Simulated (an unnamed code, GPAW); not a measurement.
# SnGeHF with PBE in single-zeta orbitals from a Python script

These are simulated results from GPAW 26.7.0, not measurements. The cell was built from a prototype and was relaxed with r2SCAN in plane waves (unnamed code). It may be hypothetical. It is a single sheet, repeated along a and b, with vacuum along c. All runs are without spin polarisation.

In-plane lattice: a = 4.421 Å, b = 4.421 Å, γ = 120.0°; thickness between the outer nuclei 4.13 Å. Around Ge lie 1 H at 1.54 Å and 3 Sn at 2.64 Å; around Sn lie 1 F at 1.92 Å and 3 Ge at 2.64 Å; around H lie 1 Ge at 1.54 Å and 6 H at 4.42 Å; around F lie 1 Sn at 1.92 Å.

The basis is minimal: single zeta, one radial function for each shell that the log's basis lists. It describes the filled bands fairly and the empty ones poorly.

run.py reads:

```python
import json
from ase import Atoms
from gpaw import GPAW, PW, FermiDirac

atoms = Atoms(['Ge', 'Sn', 'H', 'F'],
              cell=[[4.4213463, 0.0, 0.0], [-2.21067315, 3.82899821, 0.0], [0.0, 0.0, 32.06586666]],
              scaled_positions=[[0.333333333, 0.666666667, 0.322976704], [0.666666667, 0.333333333, 0.302080036], [0.333333333, 0.666666667, 0.371148543], [0.666666667, 0.333333333, 0.242329773]],
              pbc=True)
calc = GPAW(mode='lcao', basis='sz(dzp)', h=0.2, xc='PBE', kpts={'size': (6, 6, 1), 'gamma': True},
            occupations=FermiDirac(0.02), maxiter=100, legacy_gpaw=True, txt='gpaw.txt')
atoms.calc = calc
res = {'energy': atoms.get_potential_energy(force_consistent=True)}
res['electrons'] = calc.get_number_of_electrons()
res['k'] = calc.get_ibz_k_points().tolist()
res['levels'] = [calc.get_eigenvalues(kpt=i).tolist() for i in range(len(res['k']))]
points = [[0.0, 0.0, 0.0], [0.5, 0.0, 0.0], [0.333333, 0.333333, 0.0]]
bands = calc.fixed_density(kpts=points, symmetry='off', txt='bands.txt')
res['points'] = [bands.get_eigenvalues(kpt=i).tolist() for i in range(len(points))]
json.dump(res, open('results.json', 'w'))
print('free energy (eV):', round(res['energy'], 5))
```

Command: `python run.py`.

The log gpaw.txt, trimmed of paths, versions and times, then the last line on the terminal. An iter line gives the energy in eV and the logarithms of the changes of orbitals (plane waves alone) and density (c: converged):

```
___ ___ ___ _ _ _
 |   |   |_  | | | |

 | | | | | . | | | |

 |__ |  _|___|_____|  26.7.0
 |___|_|

Input parameters:
  basis: sz(dzp)
  h: 0.2
  kpts: {gamma: True,
         size: (6, 6, 1)}
  maxiter: 100
  mode: lcao
  occupations: {fixmagmom: False,
                name: fermi-dirac,
                width: 0.02}
  xc: PBE

System changes: positions, numbers, cell, pbc, initial_charges, initial_magmoms

Initialize ...

species:
  Ge:
    name:    Germanium
    Z:       32.0
    valence: 4
    core:    28
    charge:  0.0  # [|e|]
    compensation charges:
      type: gauss
      rc: 0.32  # [Å]
      lmax: 2
    cutoffs:
      filter: 1.77  # [Å]
      core: 3.42  # [Å]
    projectors
    | kind |    occ | energy [eV] | rcut [Å] |

    |------|--------|-------------|----------|

    |   4s |  2.000 |     -11.726 |    1.005 |

    |   4p |  2.000 |      -3.896 |    1.005 |

    |    s |        |      15.485 |    1.005 |

    |    p |        |      23.315 |    1.005 |

    |    d |        |       0.000 |    1.005 |

    LCAO basis set for Ge:
      Name: sz(dzp)
      Number of radial functions: 2
      Number of spherical harmonics: 4
        l=0, rc=6.6406 Bohr: 4s-sz confined orbital
        l=1, rc=8.9688 Bohr: 4p-sz confined orbital
      Number of RI-basis functions 0

  Sn:
    name:    Tin
    Z:       50.0
    valence: 14
    core:    36
    charge:  0.0  # [|e|]
    compensation charges:
      type: gauss
      rc: 0.38  # [Å]
      lmax: 2
    cutoffs:
      filter: 2.23  # [Å]
      core: 2.35  # [Å]
    projectors
    | kind |    occ | energy [eV] | rcut [Å] |

    |------|--------|-------------|----------|

    |   5s |  2.000 |     -10.538 |    1.201 |

    |   5p |  2.000 |      -3.696 |    1.270 |

    |   4d | 10.000 |     -25.845 |    1.185 |

    |    s |        |      16.674 |    1.201 |

    |    p |        |      23.515 |    1.270 |

    |    d |        |       1.367 |    1.185 |

    LCAO basis set for Sn:
      Name: sz(dzp)
      Number of radial functions: 3
      Number of spherical harmonics: 9
        l=0, rc=7.1250 Bohr: 5s-sz confined orbital
        l=1, rc=9.5469 Bohr: 5p-sz confined orbital
        l=2, rc=4.0625 Bohr: 4d-sz confined orbital
      Number of RI-basis functions 0

  H:
    name:    Hydrogen
    Z:       1.0
    valence: 1
    core:    0
    charge:  0.0  # [|e|]
    compensation charges:
      type: gauss
      rc: 0.15  # [Å]
      lmax: 2
    cutoffs:
      filter: 0.85  # [Å]
      core: 0.53  # [Å]
    projectors
    | kind |    occ | energy [eV] | rcut [Å] |

    |------|--------|-------------|----------|

    |   1s |  1.000 |      -6.494 |    0.476 |

    |    s |        |      20.717 |    0.476 |

    |    p |        |       0.000 |    0.476 |

    LCAO basis set for H:
      Name: sz(dzp)
      Number of radial functions: 1
      Number of spherical harmonics: 1
        l=0, rc=6.4219 Bohr: 1s-sz confined orbital
      Number of RI-basis functions 0

  F:
    name:    Fluorine
    Z:       9.0
    valence: 7
    core:    2
    charge:  0.0  # [|e|]
    compensation charges:
      type: gauss
      rc: 0.20  # [Å]
      lmax: 2
    cutoffs:
      filter: 1.14  # [Å]
      core: 0.74  # [Å]
    projectors
    | kind |    occ | energy [eV] | rcut [Å] |

    |------|--------|-------------|----------|

    |   2s |  2.000 |     -29.898 |    0.635 |

    |   2p |  5.000 |     -11.110 |    0.635 |

    |    s |        |      -2.687 |    0.635 |

    |    p |        |      16.102 |    0.635 |

    |    d |        |       0.000 |    0.635 |

    LCAO basis set for F:
      Name: sz(dzp)
      Number of radial functions: 2
      Number of spherical harmonics: 4
        l=0, rc=3.8594 Bohr: 2s-sz confined orbital
        l=1, rc=4.8750 Bohr: 2p-sz confined orbital
      Number of RI-basis functions 0

Reference energy: -227834.902107  # eV

Spin-paired calculation

Convergence criteria:
 Maximum [total energy] change in last 3 cyles: 0.0005 eV / valence electron
 Maximum integral of absolute [dens]ity change: 0.0001 electrons / valence electron
 Maximum integral of absolute [eigenst]ate change: 4e-08 eV^2 / valence electron
 Maximum number of scf [iter]ations: 100
 (Square brackets indicate name in SCF output, whereas a 'c' in
 the SCF output indicates the quantity has converged.)

Symmetries present (total): 2

  ( 1  0  0)  (-1  0  0)
  ( 0  1  0)  ( 1  1  0)
  ( 0  0  1)  ( 0  0  1)

36 k-points: 6 x 6 x 1 Monkhorst-Pack grid + [1/12,1/12,0.000000]
13 k-points in the irreducible part of the Brillouin zone
       k-points in crystal coordinates                weights
   0:     0.00000000    0.00000000    0.00000000          1/36
   1:     0.00000000    0.16666667    0.00000000          2/36
   2:     0.00000000    0.33333333    0.00000000          2/36
   3:     0.00000000    0.50000000    0.00000000          1/36
   4:     0.16666667    0.00000000    0.00000000          4/36
   5:     0.16666667    0.16666667    0.00000000          4/36
   6:     0.16666667    0.50000000    0.00000000          4/36
   7:     0.33333333   -0.16666667    0.00000000          2/36
   8:     0.33333333    0.00000000    0.00000000          4/36
   9:     0.33333333    0.33333333    0.00000000          2/36
          ...
  12:     0.50000000    0.50000000    0.00000000          2/36

Wave functions: LCAO
  Diagonalizer: Serial LAPACK
  Atomic Correction: dense with blas
  Data-type: complex

Occupation numbers: Fermi-Dirac:
  width: 0.0200  # eV

Eigensolver
   LCAO using direct dense diagonalizer

Densities:
  Coarse grid: 20*20*160 grid
  Fine grid: 40*40*320 grid
  Total Charge: 0.000000

Density mixing:
  Method: separate
  Backend: msr1
  Linear mixing parameter: 0.05
  old densities: 10
  Width of damping distribution: 1.1
  Damping of long wavelength oscillations: 20

Hamiltonian:
  XC and Coulomb potentials evaluated on a 40*40*320 grid
  Using the PBE Exchange-Correlation functional
  Interpolation: tri-quintic (5. degree polynomial)
  Poisson solver: FastPoissonSolver using
    Stencil: 8*3+1=25 point O(h^6) finite-difference Laplacian
    FFT axes: [np.int64(0), np.int64(1), np.int64(2)]
    FST axes: []

XC parameters: PBE with 2 nearest neighbor stencil

Total number of cores used: 1

Number of atoms: 4
Number of atomic orbitals: 18
Number of bands in calculation: 18
Number of valence electrons: 26
Bands to converge: occupied
Positions:
   0 Ge    -0.000000    2.552665   10.356528    ( 0.0000,  0.0000,  0.0000)
   1 Sn     2.210673    1.276333    9.686458    ( 0.0000,  0.0000,  0.0000)
   2 H     -0.000000    2.552665   11.901200    ( 0.0000,  0.0000,  0.0000)
   3 F      2.210673    1.276333    7.770514    ( 0.0000,  0.0000,  0.0000)

Unit cell:
           periodic     x           y           z      points  spacing
  1. axis:    yes    4.421346    0.000000    0.000000    20     0.1914
  2. axis:    yes   -2.210673    3.828998    0.000000    20     0.1914
  3. axis:    yes    0.000000    0.000000   32.065867   160     0.2004

  Lengths:   4.421346   4.421346  32.065867
  Angles:   90.000000  90.000000 120.000000

Effective grid spacing dv^(1/3) = 0.2039

iter:   1   -13.656523        c
iter:   2   -13.247600        c -1.14
iter:   3   -11.968536        c -1.17
iter:   4   -11.912022        c -1.59
iter:   5   -11.691707        c -1.67
iter:   6   -11.694416        c -2.28
iter:   7   -11.691004c       c -2.46
iter:   8   -11.688461c       c -2.65
iter:   9   -11.688449c       c -3.60
iter:  10   -11.688448c       c -4.22c

Converged after 10 iterations.

Energy contributions relative to reference atoms: (reference = -227834.902107)

Kinetic:        +70.140866
Potential:      -63.222913
External:        +0.000000
XC:             -19.264230
Entropy (-ST):   -0.000048
Local:           +0.657853
SIC:             +0.000000
--------------------------
Free energy:    -11.688471
Extrapolated:   -11.688448

Showing only first 2 kpts
 Kpt  Band  Eigenvalues  Occupancy
  0    11     -5.38627    1.99705
  0    12     -5.38573    1.99697
  0    13     -5.13977    0.00599
  0    14     -1.39974    0.00000

  1    11     -6.61608    2.00000
  1    12     -5.68310    2.00000
  1    13     -3.51220    0.00000
  1    14     -1.26599    0.00000

Fermi level: -5.25594

Gap: 0.246 eV
Transition (v -> c):
  (s=0, k=0, n=12, [0.00, 0.00, 0.00]) -> (s=0, k=0, n=13, [0.00, 0.00, 0.00])
No difference between direct/indirect transitions

free energy (eV): -11.68847
```

The gap in the log is over the mesh alone; results.json adds the listed points. PBE in single-zeta orbitals gives a gap of 0.25 eV. On the same cell, plane-wave PBE (unnamed code, 6×6×1 k points and the special points) gives a gap of 0.32 eV and r2SCAN a gap of 0.58 eV; on shared hosts these took about 14 and 41 core-seconds on the 4-atom cell. Spin-orbit coupling, left out in all these runs, can cut or reorder the gap by tenths of an eV, up to about 1 eV with Pb or Bi.

Spin-orbit coupling is left out, which matters wherever the heavy atoms make up the band edges.
